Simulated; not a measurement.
Ca$_{2}$GeRh$_{2}$, a known structure type with other elements, at an estimated volume

```
Rh Ge Ca
1.0
    -5.00554    0.00000    2.78028
     0.00000    0.00000    5.56056
     0.00000    7.65906    2.78028
Rh Ge Ca
4 2 4
Direct
  0.82116 0.56043 0.25272
  0.17884 0.63431 0.74728
  0.67884 0.63159 0.75272
  0.32116 0.06315 0.24728
  0.00000 0.35740 0.00000
  0.50000 0.60740 0.50000
  0.83136 0.97979 0.40606
  0.16864 0.21721 0.59394
  0.66864 0.06115 0.90606
  0.33136 0.63585 0.09394
```

Single point with PBE, no spin polarisation. Cutoff 420 eV, PAW datasets, 6×6×6 Γ-centred k mesh, fermi-dirac filling (width 0.0266 eV).

Problem. Is it stable against the elements?

Solution. -0.62 eV an atom against the elements' usual phases (free molecules for gases, crystals otherwise, with no correction for O₂ or N₂), so it is bound against them; other compounds may still compete. Relaxing would lower it.

Problem. Metal or insulator?

Solution. It is a metal, with about 6.6 states/eV a cell as the mean within 0.25 eV of the Fermi level, mostly Rh d (44 %) and Ge p (27 %).

Problem. Which atom feels the largest force, and which way?

Solution. The largest is on Ge5 (and as large on other atoms): 0.49 eV/Å, components (0.00, 0.00, 0.49). It makes 91° with the line to a nearest neighbour, Rh3 at 2.48 Å.

Problem. Describe some of the short contacts.

Solution. Rh–Ge at 2.48 Å: least valence density 0.46 e/Å³ and ELF 0.39 there. Rh–Rh at 2.86 Å: least valence density 0.29 e/Å³ and ELF 0.29 there. Ca–Rh at 3.01 Å: least valence density 0.15 e/Å³ and ELF 0.10 there. These are pseudo-fields; inside the PAW spheres they differ from the all-electron ones.

Origin: a known structure type with other elements, at an estimated volume, so it need not be a known compound.

Timing: the run behind this (10 atoms in its input) took 4.5 min of wall time on one thread (processor not recorded). The program was a development build.
